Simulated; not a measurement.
A crystal relaxed with r2SCAN has space group Pmn2_1 (No. 31) and a = 3.455 Å, b = 6.943 Å, c = 4.876 Å.

| atom | site | x | y | z |
| --- | --- | --- | --- | --- |
| P | 2a | 0.0000 | 0.3876 | 0.9927 |
| B | 2a | 0.5000 | 0.3996 | 0.2201 |
| Xx | 2a | 0.0000 | 0.8637 | 0.0031 |
| B | 2a | 0.5000 | 0.8504 | 0.2842 |

The r2SCAN gap is indirect, 0.50 eV (Y to Γ–Z (0.28 of the way from Γ)), below the direct gap of 0.54 eV at Γ. With HSE06 the valence top lies at Y and the conduction bottom at Γ–Z (0.28 of the way from Γ), 0.97 eV higher; the smallest vertical gap, at Γ, is 1.01 eV. Meshes: r2SCAN 8×4×6, HSE06 4×2×4. r2SCAN's ε∞ is 10.0, 10.4 and 10.0 along x, y and z.

Problem. Which element is Xx?
A. Sb
B. Ta
C. Bi
D. Nb

Solution. A. Xx is Sb: an ordered 8-atom cell of B₂SbP on the zincblende lattice (Pmn2_1). P has 4 B at 1.94–2.05 Å; B has 3 P at 1.99–2.05 Å and 1 Sb at 2.29 Å; Sb has 4 B at 2.21–2.29 Å; B has 1 P at 1.94 Å and 3 Sb at 2.21–2.25 Å.

No spin polarisation. The prototype was imposed, so other structures may be more stable.

Spin-orbit coupling is left out, which matters wherever the heavy atoms make up the band edges.

Where an edge lies off the special points, it is a point of the mesh or the k point where a search put PBE's edge or least direct gap, reused for the other functionals, whose own edges may lie a little apart.

The meshes of the hybrids are coarse, so their gaps aren't converged to the digits shown.

Time and hardware: 7 timed runs behind this (inputs of 8 atoms) took 14 s to 2.9 min of wall time each (median 63 s), on 4 threads of Arm Neoverse V1. Among them: PBE band structure, 14 s; r2SCAN single point, 17 s; PBE relaxation, 52 s; r2SCAN relaxation, 63 s; HSE06 single point, 70 s. This isn't a like-for-like benchmark. The hosts were shared, so the times are rough. The program was a development build.
